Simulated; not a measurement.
**BaSi2: energies, forces and stress near the listed structure**

Computed with an electronic-structure code (DFT PBE, scalar-relativistic, plane waves, PAW, unless a step's input says otherwise).

**1. Starting point**

Symmetry: P-3m1, No. 164, trigonal system. Conventional cell: a = 4.047 Å, b = 4.047 Å, c = 5.330 Å, α = 90.00°, β = 90.00°, γ = 120.00°. Ba (site symmetry -3m) is surrounded by 6 Si at 3.28 Å. Around Si (site symmetry 3m) lie 3 Si at 2.45 Å and 3 Ba at 3.28 Å.

As a file:

```xyz
3
Lattice="4.0470 0.0000 0.0000 -2.0235 3.5048 0.0000 0.0000 0.0000 5.3300" Properties=species:S:1:pos:R:3 pbc="T T T"
Ba    0.0000    0.0000    0.0000
Si    0.0000    2.3365    2.3026
Si    2.0235    1.1683    3.0274
```

The structure comes from the Crystallography Open Database.

**2. A distortion that keeps the symmetry**

The change: strain xx, yy, zz, yz, xz, xy = +3.6, +3.6, +0.6, +0.0, +0.0, +0.0 %; atoms moved by 0.25 Å root mean square, at most 0.31 Å.

input.yaml

```yaml
crystal:
  lattice:
    - [4.1908282236, 0.0, 0.0]
    - [-2.0954141118, 3.6293637045, 0.0]
    - [0.0, 0.0, 5.3595282]
  atoms:
    - { symbol: Ba, position: [0.0, 0.0, 0.0] }
    - { symbol: Si, position: [0.3333333333, 0.6666666667, 0.4894458195] }
    - { symbol: Si, position: [0.6666666667, 0.3333333333, 0.5105541805] }
basis:
  ecutwfc: 420
kpoints:
  mp_grid: { grid: [12, 12, 8] }
hamiltonian:
  xc: pbe
scf:
  occupations: { method: gaussian, width: 0.1 }
output:
  forces: true
  stress: true
  eigenvalues: true
  populations: true
```

The run is started by

```sh
> dft run input.yaml --threads 1 --pin off --max-ram 1331MiB --backend cpu --events-out ev --progress --plain --runs-dir out
```

Q: Estimate wall time and peak memory on 1 thread of an Arm CPU, shared host.

About 12 s, with a peak of 0.41 GiB.
